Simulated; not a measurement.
Level of theory: DFT PBE, scalar-relativistic, plane waves, PAW, and for the lanthanide a 4f-in-core norm-conserving potential. Settings: cutoff 770 eV, Γ-centred meshes spaced at most about 0.3 Å⁻¹, and about 0.25 Å⁻¹ or finer for metals (2π included), Gaussian smearing. No spin polarisation.

Temperature and zero-point effects are left out.

**Question.** Which of these relaxed structures of Rb₄ErP is the lowest in energy?
A.

```
Rb Er P
1.0
     0.00000    5.25764    5.25764
     5.25764    0.00000    5.25764
     5.25764    5.25764    0.00000
Rb Er P
4 1 1
Direct
  0.63474 0.12175 0.12175
  0.12175 0.12175 0.12175
  0.12175 0.12175 0.63474
  0.12175 0.63474 0.12175
  0.50000 0.50000 0.50000
  0.75000 0.75000 0.75000
```

B.

```
Rb Er P
1.0
     9.60755    0.00000    0.00000
     0.00000    9.60755    0.00000
     0.00000    0.00000    5.24509
Rb Er P
4 1 1
Direct
  0.75072 0.75072 0.50000
  0.24927 0.24927 0.50000
  0.24927 0.75072 0.50000
  0.75072 0.24927 0.50000
  0.50000 0.50000 0.00000
  0.50000 0.50000 0.50000
```

C.

```
Rb Er P
1.0
    -3.43345    3.43345    7.81161
     3.43345   -3.43345    7.81161
     3.43345    3.43345   -7.81161
Rb Er P
4 1 1
Direct
  0.75000 0.25000 0.50000
  0.25000 0.75000 0.50000
  0.50000 0.00000 0.50000
  0.00000 0.50000 0.50000
  0.00000 0.00000 0.00000
  0.50000 0.50000 0.00000
```

**Answer.** B. The next of these, A, lies 0.82 eV/atom higher. Forms: B P4/mmm; A F-43m; C I4/mmm. Counting Er or Rb atoms around P (for each partner element, those within 1.25 times its shortest distance or 1.15 times the sum of covalent radii, where it is the nearest in units of that sum or under 1.3; a plus sign parts groups by distance over the sum of covalent radii; the shortest distance is added where it exceeds 1.18 times the sum of covalent radii): B has P 2+4; A has P 12 from 4.3 Å; C has P 4. All come from invented guesses.

For metals, differences of a few meV/atom aren't resolved. Cells relaxed within their symmetry can be saddle points. Some candidate types were left out of the draw beforehand, so a known form may be missing.

The lanthanide is trivalent by construction, without f bands, f moments or other valences.
